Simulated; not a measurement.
Level of theory: DFT PBE, scalar-relativistic, plane waves, PAW. All cells share a 420 eV cutoff and Γ-centred k meshes spaced at most about 0.3 Å⁻¹ (about 0.25 or finer for metals, 2π included). No spin polarisation.

All energies are static (0 K, no zero-point motion).

Two relaxed structures of Sc2BP3:

1.

```yaml
crystal:
  lattice:
    - [3.23791, 0.00000, 0.00000]
    - [0.00000, 3.23791, 0.00000]
    - [0.00000, 0.00000, 8.37990]
  atoms:
    - { symbol: Sc, position: [0.50000, 0.00000, 0.75028] }
    - { symbol: Sc, position: [0.00000, 0.50000, 0.24973] }
    - { symbol: B, position: [0.50000, 0.50000, 0.00000] }
    - { symbol: P, position: [0.50000, 0.00000, 0.41996] }
    - { symbol: P, position: [0.00000, 0.50000, 0.58004] }
    - { symbol: P, position: [0.00000, 0.00000, 0.00000] }
```

2.

```yaml
crystal:
  lattice:
    - [3.33348, 0.00000, 0.00000]
    - [0.00000, 3.33348, 0.00000]
    - [0.00000, 0.00000, 8.21011]
  atoms:
    - { symbol: Sc, position: [0.50000, 0.50000, 0.30282] }
    - { symbol: Sc, position: [0.50000, 0.50000, 0.69718] }
    - { symbol: B, position: [0.50000, 0.50000, 0.00000] }
    - { symbol: P, position: [0.00000, 0.00000, 0.86768] }
    - { symbol: P, position: [0.00000, 0.00000, 0.13232] }
    - { symbol: P, position: [0.00000, 0.00000, 0.50000] }
```

Task: Which form is favoured at zero pressure, and by what margin per atom?

Result: Cell 1 is lower, by 177 meV/atom. Cell 1 has space group P-4m2 (No. 115), 14.6 Å³/atom and no gap on its mesh; cell 2 has space group P4/mmm (No. 123), 15.2 Å³/atom and no gap. The shortest distance is 2.29 Å (B–P) in cell 1 and 2.17 Å (P–P) in cell 2. Cell 2 holds P–P pairs (shortest 2.17 Å); in cell 1 the shortest P–P distance is 2.65 Å, near bonding range too. The denser one is the lower, and pressure would at first widen the difference. In cell 1, Sc has 2 B at 2.65 Å, 7 P at 2.65–2.77 Å and 4 Sc at 3.24 Å; around B lie 4 P at 2.29 Å and 4 Sc at 2.65 Å; P on a site of symmetry 2mm has 4 P at 2.65 Å, 5 Sc at 2.70–2.77 Å and 4 P at 3.24 Å; 1 more site not described. In cell 2, around Sc lie 1 B at 2.49 Å and 8 P at 2.74–2.86 Å; around B lie 2 Sc at 2.49 Å and 8 P at 2.60 Å; P on a site of symmetry 4mm has 1 P at 2.17 Å, 4 B at 2.60 Å, 4 Sc at 2.74 Å and 1 P at 3.02 Å; 1 more site not described. Both come from invented guesses. Shaken at random and relaxed again, cell 1 falls into a cell with space group Pm (No. 6), 187 meV/atom lower and the lowest form computed, so it is a saddle point or a shallow minimum.

Cells without such a test can be saddle points. Some structure types and database cells were kept out of the candidates from the start, so a known form may be missing.
